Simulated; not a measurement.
## Charge transition levels of O started in the widest void in zincblende MgS

Supercell of 65 atoms (a = 11.303 Å, b = 11.303 Å, c = 11.303 Å, α = 90.00°, β = 90.00°, γ = 90.00°), the single k point (¼, ¼, ¼) without its symmetry partners, the program with PAW and plane waves, without spin–orbit coupling. Each charge state was relaxed with PBEsol; other functionals are single points on PBEsol atoms; where several starts ran, each row takes the lowest. The valence top and gap of the host come from its small cell on a dense mesh, with the band extrema sought between the mesh points, lined up by the mean potential. Energies hold the monopole and alignment terms (assumed dielectric constant 8) and put the Fermi level at the host's valence top.

PBEsol (host gap 3.32 eV):

| charge | energy less that of q = +1 (eV) | moment (μB) | nearest atoms to the placed atom or the middle of the vacant sites (Å) |
| --- | --- | --- | --- |
| +1* | 0.000 | 1.0 (absolute 2.6) | Mg 2.06, Mg 2.15, Mg 2.16, Mg 2.34 |
| 0 | -0.148 | 2.0 | Mg 2.06, Mg 2.16, Mg 2.21, Mg 2.35 |
| −1 | 0.258 | 1.0 | Mg 2.07, Mg 2.07, Mg 2.08, Mg 2.08 |

(1) Where do the PBEsol transition levels lie? A level (q/q′) is [E(q′) − E(q)]/(q − q′).

HSE06 (host gap 4.56 eV):

```csv
charge,energy less that of q = 0 (eV),moment (μB),nearest atoms to the placed atom or the middle of the vacant sites (Å)
0,0.000,2.0,"Mg 2.06, Mg 2.16, Mg 2.21, Mg 2.35"
−1,0.708,1.0,"Mg 2.07, Mg 2.07, Mg 2.08, Mg 2.08"
```

(2) Where do the HSE06 transition levels lie? A level (q/q′) is [E(q′) − E(q)]/(q − q′).

r²SCAN (host gap 4.17 eV):

```
charge  energy less that of q = +1 (eV)         moment (μB)  nearest atoms to the placed atom or the middle of the vacant sites (Å)
   +1*                            0.000  1.0 (absolute 2.9)                                      Mg 2.06, Mg 2.15, Mg 2.16, Mg 2.34
     0                           -0.142                 2.0                                      Mg 2.06, Mg 2.16, Mg 2.21, Mg 2.35
    −1                            0.336                 1.0                                      Mg 2.07, Mg 2.07, Mg 2.08, Mg 2.08
```

(3) Where do the r²SCAN transition levels lie? A level (q/q′) is [E(q′) − E(q)]/(q − q′).

(4) By HSE06 the formation energies against the elements at the valence top are 2.06 eV (q = 0), 2.77 eV (q = −1). Which of these states is stable with the Fermi level 2.28 eV above the valence top?

* the charge sits partly or wholly in a band of the host, so this cell can't place a level with this state, and a match or miss with it says little.

A level within a few tenths of an eV of an edge may be shallow, or near the edge only because that functional's gap is too small. A cell of this size at one k point can't place a shallow carrier.

Each state relaxed from few starts and may have missed a lower structure; the structure can change with the charge, also beyond the atoms listed.

By PBEsol the host's top filled band at this k point lies 0.05 eV below the valence top and its lowest empty band 0.68 eV above the conduction edge. By r²SCAN the host's top filled band at this k point lies 0.05 eV below the valence top and its lowest empty band 0.60 eV above the conduction edge. A charge in those bands shifts the levels by as much, and the point-charge term doesn't apply to it.

A level outside the gap means that one of its two charge states isn't stable for a Fermi level in the gap, in this cell.

Answers

(1) Among the charges computed, from the valence top: (+1/0) at -0.15 eV (with a starred state), below the gap; (0/−1) at 0.41 eV.

(2) Among the charges computed, from the valence top: (0/−1) at 0.71 eV.

(3) Among the charges computed, from the valence top: (+1/0) at -0.14 eV (with a starred state), below the gap; (0/−1) at 0.48 eV.

(4) E(q) + q·E_F gives 2.06 eV (q = 0), 0.49 eV (q = −1), so q = −1 (charges beyond the list could lie lower).

All three functionals put the (0/−1) level in the lower part of the gap, so the added oxygen acts as a deep acceptor between the two states compared. The reason is probably the open O 2p shell. Oxygen is more electronegative than sulfur and readily takes an electron from the host, and the fall in moment from 2.0 to 1.0 μB fits the filling of one of two 2p holes, leaving an O⁻-like centre one electron short of the closed-shell oxide ion. The added charge also draws in the magnesium cations: the longest listed Mg distance shrinks from 2.35 to 2.08 Å, and the four become nearly equal. This relaxation helps to stabilise the negative state. The higher HSE06 level may partly reflect a lower host valence top with exact exchange.

The triplet isn't thereby shown to be the neutral ground state, since interstitial oxygen in a sulfide can also bond to sulfur as a closed-shell unit, and a lower neutral energy of that kind would push the acceptor level up.

Run times: 26 timed runs behind this (inputs of 2 to 65 atoms) took 1.6 s to 12 min of wall time each (median 17 s), on 2 to 11 threads of AMD EPYC 7R13 or Arm Neoverse V2 (where recorded), plus one NVIDIA GB300 or H100 GPU for 20 of the runs. Among them: PBEsol single point (6 runs, 2 to 64 atoms), 1.7 to 65 s each on 2 to 8 threads, plus one NVIDIA GB300 GPU for 4 of the runs; r2SCAN single point (9 runs, 2 to 65 atoms), 1.6 s to 1.8 min each on 2 to 11 threads, plus one NVIDIA GB300 or H100 GPU for 7 of the runs; PBEsol relaxation (2 runs, 65 atoms), 30 to 35 s each on one NVIDIA H100 GPU, with 4 to 11 threads; HSE06 single point (8 runs, 2 to 65 atoms), 3.9 s to 12 min each on 2 to 8 threads, plus one NVIDIA GB300 or H100 GPU for 6 of the runs. Launch command of the longest: `dft run in.yaml --threads 7 --pin off --max-ram 13300MiB --runs-dir r --events-out ev --progress --plain`. The times give a sense of scale, and aren't a controlled comparison. Some machines were shared with other jobs. The program was a development build.
